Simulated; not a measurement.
Density of states of a CuAgOs cell (elements on a fcc lattice, relaxed), per eV and atom, broadened by Gaussian smearing of width 0.1 eV and averaged over bins of 0.2 eV, from 8 eV under the Fermi level at most up to where the solved bands end.

Computed with an electronic-structure code, DFT PBE, scalar-relativistic, plane waves, PAW.

Plane waves to 420 eV, a k mesh through Γ of 7×7×5 on the computed 12-atom cell and Gaussian smearing (0.10 eV); no spin polarisation.

```yaml
crystal:
  lattice:
    - [-3.86198, -3.92286, 0.01088]
    - [-0.01140, 3.92345, 3.88463]
    - [-3.88354, 3.95535, -3.90538]
  atoms:
    - { symbol: Cu, position: [0.81485, 0.17584, 0.66551] }
    - { symbol: Cu, position: [0.34678, 0.16999, 0.66893] }
    - { symbol: Cu, position: [0.83589, 0.67207, 0.64824] }
    - { symbol: Cu, position: [0.14008, 0.80621, 0.33856] }
    - { symbol: Ag, position: [0.01942, 0.00803, 0.97275] }
    - { symbol: Ag, position: [0.51661, 0.51150, 0.98760] }
    - { symbol: Ag, position: [0.01878, 0.51252, 0.00653] }
    - { symbol: Ag, position: [0.33624, 0.68128, 0.66139] }
    - { symbol: Os, position: [0.52721, 0.01856, 0.03226] }
    - { symbol: Os, position: [0.61111, 0.32167, 0.33884] }
    - { symbol: Os, position: [0.13811, 0.28635, 0.35960] }
    - { symbol: Os, position: [0.67184, 0.84834, 0.32059] }
```

```
E − E_F (eV) total Cu 3d Ag 4d Os 5d Cu 4s
       -7.95  0.108  0.001  0.002  0.002  0.027
       -7.75  0.091  0.001  0.002  0.002  0.023
       -7.55  0.118  0.001  0.006  0.004  0.028
       -7.35  0.126  0.001  0.008  0.005  0.028
       -7.15  0.162  0.002  0.015  0.008  0.037
       -6.95  0.192  0.003  0.032  0.014  0.037
       -6.75  0.319  0.006  0.107  0.032  0.051
       -6.55  0.677  0.014  0.349  0.085  0.064
       -6.35  0.984  0.026  0.556  0.154  0.081
       -6.15  1.388  0.045  0.844  0.227  0.102
       -5.95  1.473  0.053  0.943  0.244  0.095
       -5.75  1.546  0.066  1.012  0.266  0.088
       -5.55  1.557  0.095  0.981  0.304  0.071
       -5.35  1.390  0.107  0.853  0.287  0.050
       -5.15  1.460  0.116  0.942  0.277  0.036
       -4.95  1.756  0.146  1.168  0.314  0.032
       -4.75  1.789  0.175  1.160  0.329  0.029
       -4.55  1.618  0.181  1.020  0.300  0.026
       -4.35  1.657  0.223  0.986  0.312  0.026
       -4.15  1.709  0.293  0.918  0.363  0.027
       -3.95  1.694  0.361  0.844  0.370  0.032
       -3.75  1.366  0.374  0.505  0.372  0.034
       -3.55  1.441  0.473  0.449  0.410  0.030
       -3.35  1.458  0.633  0.336  0.386  0.030
       -3.15  1.769  0.976  0.289  0.393  0.029
       -2.95  2.203  1.437  0.266  0.388  0.028
       -2.75  2.407  1.663  0.235  0.384  0.032
       -2.55  2.327  1.641  0.195  0.367  0.033
       -2.35  1.985  1.401  0.166  0.310  0.027
       -2.15  2.102  1.463  0.187  0.352  0.023
       -1.95  2.125  1.457  0.194  0.384  0.019
       -1.75  1.611  1.004  0.146  0.367  0.021
       -1.55  1.231  0.588  0.111  0.409  0.027
       -1.35  0.987  0.351  0.086  0.412  0.031
       -1.15  0.852  0.232  0.068  0.425  0.027
       -0.95  0.817  0.172  0.064  0.453  0.027
       -0.75  0.827  0.139  0.066  0.489  0.026
       -0.55  0.828  0.119  0.063  0.498  0.029
       -0.35  0.787  0.099  0.054  0.488  0.027
       -0.15  0.651  0.072  0.041  0.419  0.021
        0.05  0.609  0.056  0.035  0.412  0.019
        0.25  0.702  0.055  0.038  0.491  0.024
        0.45  0.723  0.050  0.033  0.518  0.027
        0.65  0.691  0.043  0.026  0.489  0.029
        0.85  0.599  0.032  0.021  0.409  0.032
        1.05  0.616  0.028  0.020  0.407  0.043
        1.25  0.455  0.021  0.014  0.264  0.042
```

The columns after the total are the largest Löwdin projections on the valence shells of the potentials, so they needn't add up, and the weight of a shell that a potential lacks goes to other orbitals. The cell has no gap on the mesh.

Spin-orbit coupling is left out, which matters for the bands of heavy elements.

Cost: 2 runs of about 13 core-minutes in all (earlier runs that led there not counted), on Arm Neoverse V2 (shared hosts).